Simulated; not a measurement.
A relaxed cell of TiW2N3 is given with its symmetry left out. The cell was found from a structure generator's guess, not taken from experiment.

The calculation used DFT PBE, scalar-relativistic, plane waves, PAW. Cutoff 420 eV, Γ-centred mesh, Gaussian smearing, no spin polarisation.

```
Ti W N
1.0
     4.97442    0.00000    0.00000
    -2.48721    4.30797    0.00000
     0.00000    0.00000    2.81436
Ti W N
1 2 3
Cartesian
  0.0000 0.0000 1.4072
  2.4872 1.4360 1.4072
  0.0000 2.8720 1.4072
  3.3208 0.0000 0.0000
  0.8268 1.4321 0.0000
  -1.6604 2.8759 0.0000
```

Formation energies are uncorrected and refer to the elements' standard structures at the same level (N₂ as a molecule).

Question: Find its symmetry and describe it.

Answer: P-62m (No. 189), with Ti and W ordered on tungsten carbide sites. Conventional cell: a = 4.974 Å, c = 2.814 Å. Ti has 6 N at 2.17 Å, 2 Ti at 2.81 Å and 6 W at 2.87 Å; around W lie 6 N at 2.18 Å, 5 W at 2.81–2.87 Å and 3 Ti at 2.87 Å; around N lie 2 Ti at 2.17 Å and 4 W at 2.18 Å.

Question: What is its formation energy per atom?

Answer: −0.74 eV/atom. A negative formation energy is needed for stability but isn't enough: competing phases decide.

Question: Is it a metal?

Answer: Yes, bands cross the Fermi level on the 12×12×14 mesh.

The last run used a 12×12×14 mesh (in the run's order of axes) for its 6-atom cell and Gaussian smearing of 0.10 eV. These runs have no spin–orbit coupling, which can matter for W. A later test with randomly moved atoms came back to the same energy, though modes that don't fit the test's cell weren't probed.

Wall-clock times with 6 atoms in the input, where recorded: PBE single point (3 runs), 1.2 to 3 s each; PBE cell relaxation, 9.4 s. They ran on 4 threads of Intel Xeon 6975P-C (Granite Rapids). Launch command: `dft run input.yaml --threads 4 --pin off --max-ram 8192MiB --backend cpu --events-out ev --progress --plain --runs-dir out`. The times give a sense of scale, and aren't a controlled comparison. The hosts were shared, and the program was a development build.
